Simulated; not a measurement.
Method: DFT PBE, scalar-relativistic, plane waves, PAW. All cells share a 420 eV cutoff and Γ-centred k meshes spaced at most about 0.3 Å⁻¹ (about 0.25 or finer for metals, 2π included). No spin polarisation in the final relaxations.

All energies are static (0 K, no zero-point motion). All come from trial cells, and lower structures may exist.

Problem. Which of these relaxed structures of Li4Si is the lowest in energy?
A.

```cif
data_structure
_symmetry_space_group_name_H-M 'I-42m'
_symmetry_Int_Tables_number 121
_cell_length_a 5.7846
_cell_length_b 5.7846
_cell_length_c 5.7481
_cell_angle_alpha 90.000
_cell_angle_beta 90.000
_cell_angle_gamma 90.000
_cell_volume 192.34
loop_
_atom_site_label
_atom_site_type_symbol
_atom_site_symmetry_multiplicity
_atom_site_Wyckoff_symbol
_atom_site_fract_x
_atom_site_fract_y
_atom_site_fract_z
_atom_site_occupancy
Li1 Li 8 i 0.21128 0.78872 0.66943 1
Si1 Si 2 a 0.00000 0.00000 0.00000 1
```

B.

```cif
data_structure
_symmetry_space_group_name_H-M 'I4/mmm'
_symmetry_Int_Tables_number 139
_cell_length_a 4.6033
_cell_length_b 4.6033
_cell_length_c 7.1368
_cell_angle_alpha 90.000
_cell_angle_beta 90.000
_cell_angle_gamma 90.000
_cell_volume 151.23
loop_
_atom_site_label
_atom_site_type_symbol
_atom_site_symmetry_multiplicity
_atom_site_Wyckoff_symbol
_atom_site_fract_x
_atom_site_fract_y
_atom_site_fract_z
_atom_site_occupancy
Li1 Li 4 d 0.00000 0.50000 0.25000 1
Li2 Li 4 e 0.00000 0.00000 0.34726 1
Si1 Si 2 a 0.00000 0.00000 0.00000 1
```

C.

```cif
data_structure
_symmetry_space_group_name_H-M 'Im-3m'
_symmetry_Int_Tables_number 229
_cell_length_a 5.9294
_cell_length_b 5.9294
_cell_length_c 5.9294
_cell_angle_alpha 90.000
_cell_angle_beta 90.000
_cell_angle_gamma 90.000
_cell_volume 208.47
loop_
_atom_site_label
_atom_site_type_symbol
_atom_site_symmetry_multiplicity
_atom_site_Wyckoff_symbol
_atom_site_fract_x
_atom_site_fract_y
_atom_site_fract_z
_atom_site_occupancy
Li1 Li 8 c 0.25000 0.25000 0.25000 1
Si1 Si 2 a 0.00000 0.00000 0.00000 1
```

Solution. A. It has space group I-42m (No. 121); the next, C, with space group Im-3m (No. 229), lies 39 meV/atom higher. Counting Li atoms around Si (those within 1.25 times the shortest such distance or 1.15 times the sum of covalent radii, 1.27 where that leaves under three), the lowest and the next both have Si 8.

Cells relaxed within their symmetry can be saddle points. The I-42m cell of Li4Si came from shaking the Im-3m one. Some structure types and database cells were kept out of the candidates from the start, so a known form may be missing.

Run times: 3 of the runs behind this (PBE cell relaxation; inputs of 5 atoms) took 3.6 s to 2.2 min of wall time each, on one thread of AMD EPYC 9R14 (Zen 4). Launch command: `dft run input.yaml --threads 1 --pin off --max-ram 2560MiB --backend cpu --events-out ev --progress --plain --runs-dir out`. The hosts were shared, and the program was a development build.
